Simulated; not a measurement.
Method: DFT PBE, scalar-relativistic, plane waves, PAW. All cells share a 420 eV cutoff and Γ-centred k meshes spaced at most about 0.3 Å⁻¹ (about 0.25 or finer for metals, 2π included). No spin polarisation.

Each guess is relaxed in cell and atoms at zero pressure, on a coarse mesh first where it starts far from rest and then on a converged one. The steps can't lower the symmetry of the start, but it can rise. Energies are static (0 K, no zero-point motion).

Two unrelaxed guesses for Ti2W3:

A.

```cif
data_structure
_symmetry_space_group_name_H-M 'R-3m:H'
_symmetry_Int_Tables_number 166
_cell_length_a 4.4995
_cell_length_b 4.4995
_cell_length_c 13.7768
_cell_angle_alpha 90.000
_cell_angle_beta 90.000
_cell_angle_gamma 120.000
_cell_volume 241.55
loop_
_atom_site_label
_atom_site_type_symbol
_atom_site_symmetry_multiplicity
_atom_site_Wyckoff_symbol
_atom_site_fract_x
_atom_site_fract_y
_atom_site_fract_z
_atom_site_occupancy
Ti1 Ti 6 c 0.66667 0.33333 0.13333 1
W1 W 6 c 0.33333 0.66667 0.06667 1
W2 W 3 a 0.00000 0.00000 0.00000 1
```

B.

```cif
data_structure
_symmetry_space_group_name_H-M 'Fmmm'
_symmetry_Int_Tables_number 69
_cell_length_a 3.1816
_cell_length_b 4.4995
_cell_length_c 22.4974
_cell_angle_alpha 90.000
_cell_angle_beta 90.000
_cell_angle_gamma 90.000
_cell_volume 322.06
loop_
_atom_site_label
_atom_site_type_symbol
_atom_site_symmetry_multiplicity
_atom_site_Wyckoff_symbol
_atom_site_fract_x
_atom_site_fract_y
_atom_site_fract_z
_atom_site_occupancy
Ti1 Ti 8 i 0.00000 0.00000 0.20000 1
W1 W 4 a 0.00000 0.00000 0.00000 1
W2 W 8 i 0.50000 0.00000 0.10000 1
```

Task: Do they relax into the same structure? If not, which is lower?

Result: No. A ends lower, by 67 meV/atom. A: R-3m at 16.1 Å³/atom → R-3m at 16.1 Å³/atom; B: Fmmm at 16.1 Å³/atom → Fmmm at 16.5 Å³/atom. Counting all near atoms (those within 1.25 times the shortest distance at each site; a plus sign parts nearer from farther groups), the end of A has Ti 8+6, W 8+6 and the end of B has Ti 14, W 8+6. End of A. Conventional cell: a = 4.499 Å, c = 13.798 Å. Ti has 5 W at 2.73–2.80 Å, 3 Ti at 2.79 Å and 6 W at 3.16–3.18 Å; W on a site of symmetry 3m is surrounded by 4 W at 2.68–2.77 Å, 4 Ti at 2.73–2.76 Å, 3 Ti at 3.18 Å and 3 W at 3.23 Å; around W on a site of symmetry -3m lie 6 W at 2.77 Å, 2 Ti at 2.80 Å and 6 Ti at 3.16 Å. End of B. Conventional cell: a = 3.173 Å, b = 4.549 Å, c = 22.800 Å. Ti is surrounded by 2 W at 2.74 Å, 4 Ti at 2.77 Å, 2 Ti at 2.95 Å, 2 Ti at 3.17 Å, 2 W at 3.18 Å and 2 Ti at 3.37 Å; W on a site of symmetry mmm is surrounded by 8 W at 2.73–2.77 Å and 6 W at 3.17–3.18 Å; around W on a site of symmetry mm2 lie 6 W at 2.73–2.77 Å, 2 Ti at 2.74 Å, 4 W at 3.17–3.18 Å and 2 Ti at 3.18 Å.

Cells without such a test can be saddle points. Shaken at random and relaxed again, the end of B came back. These runs have no spin–orbit coupling, which can matter for W.
